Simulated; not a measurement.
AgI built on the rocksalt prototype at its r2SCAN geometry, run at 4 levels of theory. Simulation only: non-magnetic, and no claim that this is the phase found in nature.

The LDA input:
```yaml
crystal:
  lattice:
    - [0.0, 3.0625533078, 3.0625533078]
    - [3.0625533078, 0.0, 3.0625533078]
    - [3.0625533078, 3.0625533078, 0.0]
  atoms:
    - { symbol: Ag, position: [0.0, 0.0, 0.0] }
    - { symbol: I, position: [0.5, 0.5, 0.5] }
kpoints:
  mp_grid: { grid: [8, 8, 8] }
  band_path:
    path:
      - [0.0, 0.0, 0.0]
      - [0.5, 0.0, 0.5]
      - [0.625, 0.25, 0.625]
      - [0.375, 0.375, 0.75]
      - [0.5, 0.5, 0.5]
      - [0.5, 0.25, 0.75]
      - [0.0, 0.0, 0.5]
      - [0.0, 0.5, 0.5]
    npoints: 1
hamiltonian:
  xc: lda
scf:
  occupations: { method: fixed }
  n_extra_bands: 4
output:
  forces: true
  stress: true
  eigenvalues: true
```

Main results, then, where recorded, the levels near the gap in eV from the Fermi energy (columns number the bands from 0), one row a point of the path (Γ, X, U, K, L, W, L, X):
```
Crystal: 2 atoms, lattice volume = 57.449 Å³
Symmetry: 48 space group operations
Space group: Fm-3m (ITA 225)
```
```
Basis set: ecut = 420 eV, 1139 PW (Γ)
k-points: 29 of 512
SCF 1 converged in 6 iterations: F = -14814.135961 eV  dr2 = 3.44e-8
Free energy (F): -14814.135961 eV
Fermi energy:    8.860490 eV
--- Stress (GPa, compression-positive) ---
       -4.644713       0.000000       0.000000
        0.000000      -4.644713       0.000000
        0.000000       0.000000      -4.644713
  P = ⅓ Tr σ = -4.6447 GPa (-46.447 kbar)
```
```tsv
band_14	band_15	band_16	band_17	band_18	band_19	band_20
-3.192	-1.336	-1.336	-1.336	0.732	8.178	8.178
-2.897	-2.730	-2.434	-2.434	0.464	5.536	9.102
-2.934	-2.641	-2.439	-1.303	1.920	5.952	7.769
-2.934	-2.641	-2.439	-1.303	1.920	5.952	7.769
-2.980	-2.652	0.000	0.000	3.197	5.247	5.247
-2.827	-2.580	-2.580	-2.001	2.954	5.803	6.912
-2.980	-2.652	0.000	0.000	3.197	5.247	5.247
-2.897	-2.730	-2.434	-2.434	0.464	5.536	9.102
```

With LDA the valence top lies at L and the conduction bottom at X, 0.46 eV higher; the smallest vertical gap, at Γ, is 2.07 eV.

PBE+SOC. Against the first input these blocks differ (the band path and keys that only write files left aside):
```yaml
hamiltonian:
  xc: pbe
scf:
  occupations: { method: fermi_dirac, width: 0.02 }
  n_extra_bands: 8
magnetization:
  noncollinear: true
  spin_orbit: true
```

```
Basis set: ecut = 420 eV, 1139 PW (Γ)
k-points: 29 of 512
SCF 1 converged in 8 iterations: F = -15109.204375 eV  dr2 = 5.11e-10
Free energy (F): -15109.204375 eV
Fermi energy:    9.643420 eV
--- Stress (GPa, compression-positive) ---
        0.634148       0.000000       0.000000
        0.000000       0.634148       0.000000
        0.000000       0.000000       0.634148
  P = ⅓ Tr σ = 0.6341 GPa (6.341 kbar)
```
```tsv
band_28	band_29	band_30	band_31	band_32	band_33	band_34	band_35	band_36	band_37	band_38	band_39	band_40	band_41
-3.403	-3.403	-2.576	-2.576	-1.439	-1.439	-1.439	-1.439	0.545	0.545	7.703	7.703	7.703	7.703
-3.142	-3.142	-3.142	-3.142	-2.982	-2.982	-2.581	-2.581	0.215	0.215	5.145	5.145	8.707	8.707
-3.356	-3.356	-2.961	-2.961	-2.780	-2.780	-1.729	-1.729	1.633	1.633	5.575	5.575	7.372	7.372
-3.356	-3.356	-2.961	-2.961	-2.780	-2.780	-1.729	-1.729	1.633	1.633	5.575	5.575	7.372	7.372
-3.384	-3.384	-2.965	-2.965	-0.713	-0.713	-0.221	-0.221	2.905	2.905	4.820	4.820	4.982	4.982
-3.130	-3.130	-3.059	-3.059	-2.806	-2.806	-2.369	-2.369	2.620	2.620	5.499	5.499	6.448	6.448
-3.384	-3.384	-2.965	-2.965	-0.713	-0.713	-0.221	-0.221	2.905	2.905	4.820	4.820	4.982	4.982
-3.142	-3.142	-3.142	-3.142	-2.982	-2.982	-2.581	-2.581	0.215	0.215	5.145	5.145	8.707	8.707
```

With PBE+SOC the valence top lies at L and the conduction bottom at X, 0.44 eV higher; the smallest vertical gap, at Γ, is 1.98 eV. At this geometry PBE+SOC finds +0.63 GPa, compression counted positive: its own equilibrium volume is larger.

Task: Another run on the same cell gave
```
Basis set: ecut = 500 eV, 1459 PW (Γ)
k-points: 29 of 512
SCF 1 converged in 6 iterations: F = -15132.509677 eV  dr2 = 2.02e-8
Free energy (F): -15132.509677 eV
Fermi energy:    8.897342 eV
--- Stress (GPa, compression-positive) ---
        0.016792       0.000000       0.000000
        0.000000       0.016792       0.000000
        0.000000       0.000000       0.016792
  P = ⅓ Tr σ = 0.0168 GPa (0.168 kbar)
```
```tsv
band_14	band_15	band_16	band_17	band_18	band_19	band_20
-3.186	-1.367	-1.367	-1.367	1.671	8.661	8.661
-2.907	-2.700	-2.456	-2.456	1.193	5.953	10.051
-2.942	-2.652	-2.368	-1.286	2.588	6.505	8.581
-2.942	-2.652	-2.368	-1.286	2.588	6.505	8.581
-2.985	-2.629	0.000	0.000	3.908	5.928	5.928
-2.802	-2.590	-2.590	-1.861	3.547	6.651	7.484
-2.985	-2.629	0.000	0.000	3.908	5.928	5.928
-2.907	-2.700	-2.456	-2.456	1.193	5.953	10.051
```
Which level of theory and mesh gave it?

Result: It is r2SCAN, on 8×8×8; the blocks that differ from the first input, but for the band path:
```yaml
hamiltonian:
  xc: r2scan
```
The r2SCAN gap is indirect, 1.19 eV (L to X), below the direct gap of 3.04 eV at Γ. The mean stress is close to zero (0.02 GPa).

Task: In the first input these blocks are replaced (the band path and keys that only write files left aside):
```yaml
kpoints:
  mp_grid: { grid: [6, 6, 6] }
hamiltonian:
  xc: hse06
```
What comes out?

Result:
```
Basis set: ecut = 420 eV, 1139 PW (Γ)
k-points: 16 of 216
SCF 1 stopped early in 3 iterations: F = -15103.814621 eV  dr2 = 1.15e-5
Exchange kernel: α = 0.2500, screened, ω = 0.2079 Å⁻¹, Wigner–Seitz truncation, v(0) = 1046.8468 eV·Å³, q-mesh 6×6×6
SCF 2 stopped early in 6 iterations: F = -15111.983746 eV  dr2 = 2.76e-6
hybrid outer 1: dexx = +1.110e-2 eV, tail = 3.01e-5 eV
SCF 3 converged in 3 iterations: F = -15111.983715 eV  dr2 = 4.27e-9
hybrid outer 2: dexx = +3.107e-7 eV, tail = 2.76e-8 eV, Δε = 3.03e-3 eV
Free energy (F): -15111.983715 eV
Fermi energy:    8.439213 eV
--- Stress (GPa, compression-positive) ---
        0.511935       0.000000       0.000000
        0.000000       0.511935       0.000000
        0.000000       0.000000       0.511935
  P = ⅓ Tr σ = 0.5119 GPa (5.119 kbar)
```
```tsv
band_14	band_15	band_16	band_17	band_18	band_19	band_20
-3.862	-1.243	-1.243	-1.243	2.194	9.332	9.332
-3.581	-3.389	-2.416	-2.416	1.820	6.557	10.666
-3.616	-3.083	-2.701	-1.359	3.241	7.147	9.253
-3.616	-3.083	-2.701	-1.359	3.241	7.147	9.253
-3.662	-3.132	0.000	0.000	4.387	6.523	6.523
-3.498	-2.887	-2.887	-2.012	4.266	7.230	8.127
-3.662	-3.132	0.000	0.000	4.387	6.523	6.523
-3.581	-3.389	-2.416	-2.416	1.820	6.557	10.666
```
The HSE06 gap is indirect, 1.82 eV (L to X), below the direct gap of 3.44 eV at Γ. At this geometry HSE06 finds +0.5 GPa, compression counted positive: its own equilibrium volume is larger. (The program warns that its thresholds are loose for a hybrid's stress.)

The hybrids run on coarser meshes, which limits their stresses and small splittings of levels.

Totals of different functionals, or with and without spin-orbit coupling, can't be compared.

Only the levels marked +SOC include spin-orbit coupling.

The meshes of the hybrids are coarse, so their gaps aren't converged to the digits shown.

Time and hardware: 7 timed runs behind this (inputs of 2 atoms) took 2.4 s to 2.6 min of wall time each (median 6.4 s), on 2 threads of Arm Neoverse N1. For example: LDA single point, 2.4 s; PBE band structure, 3.3 s; PBE relaxation, 5 s; r2SCAN single point, 6.4 s; r2SCAN relaxation, 10 s; HSE06 single point, 2.6 min. Launch command: `dft run input.yaml --threads 2 --pin off --max-ram 2211MiB --backend cpu --events-out ev --progress --plain --runs-dir out`. This isn't a like-for-like benchmark. The hosts were shared, so the times are rough. The program was a development build.
